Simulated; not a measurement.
All numbers below come from DFT PBE, scalar-relativistic, plane waves, PAW. The screen uses 420 eV, coarse Γ-centred meshes (up to 0.6 Å⁻¹ on the start cell), Gaussian smearing of 0.15 eV, tolerances of 0.08 eV/Å and 0.8 GPa and 16 steps at most, with the symmetry of each start kept. No spin polarisation. Energies are free energies per atom, good to about 0.1 eV/atom between metallic cells, end volumes are rough, and groups of ends are read at 0.1 Å.

Two unrelaxed guesses for TaH4:

A.

```xyz
5
Lattice="3.5246 0.0000 0.0000 0.0000 3.5246 0.0000 0.0000 0.0000 4.4973" Properties=species:S:1:pos:R:3 pbc="T T T"
Ta    0.0000    0.0000    2.2487
H     1.7623    1.7623    2.8176
H     1.7623    1.7623    1.6798
H     0.0000    1.7623    0.0000
H     1.7623    0.0000    0.0000
```

B.

```xyz
10
Lattice="4.3151 -2.6165 0.0000 4.3151 2.6165 0.0000 -0.0625 0.0000 4.3454" Properties=species:S:1:pos:R:3 pbc="T T T"
Ta    4.2682   -0.8236    3.2591
Ta    4.2994    0.8236    1.0864
H     5.2135    0.5670    4.0343
H     3.3229    0.5670    2.4839
H     3.3541   -0.5670    0.3112
H     5.2448   -0.5670    1.8615
H     3.2172   -1.8803    2.6331
H     5.3191   -1.8803    3.8850
H     5.3504    1.8803    1.7123
H     3.2485    1.8803    0.4604
```

Question: Which is lower as given, and which after relaxing?

Answer: As given, B is lower by 0.63 eV/atom. Relaxed, B is lower by 0.47 eV/atom, so the order holds. A goes from P4/mmm at 11.2 Å³/atom to P4/mmm at 5.9 Å³/atom and gains 0.79 eV/atom. B goes from C2/c at 9.8 Å³/atom to C2/c at 8.0 Å³/atom and gains 0.64 eV/atom. The closest pair in A goes from H–H at 1.14 Å to H–H at 1.69 Å. The closest pair in B goes from Ta–H at 1.62 Å to Ta–H at 1.90 Å. At the end: counting H atoms around Ta (those within 1.25 times the shortest such distance or 1.15 times the sum of covalent radii, 1.27 where that leaves under three), A has Ta 16 and B has Ta 8.

Spin–orbit coupling, which can matter for Ta, is left out. With hydrogen, zero-point motion can shift such differences by 10 meV/atom or more.

Of two of the runs behind this (PBE cell relaxation; inputs of 5 to 10 atoms), the shorter took 4.8 s of wall time and the longer 13 s, on one thread of AMD EPYC 9R45 (Zen 5). Launch command: `dft run input.yaml --threads 1 --pin off --max-ram 2560MiB --backend cpu --events-out ev --progress --plain --runs-dir out`. The hosts were shared, and the program was a development build.
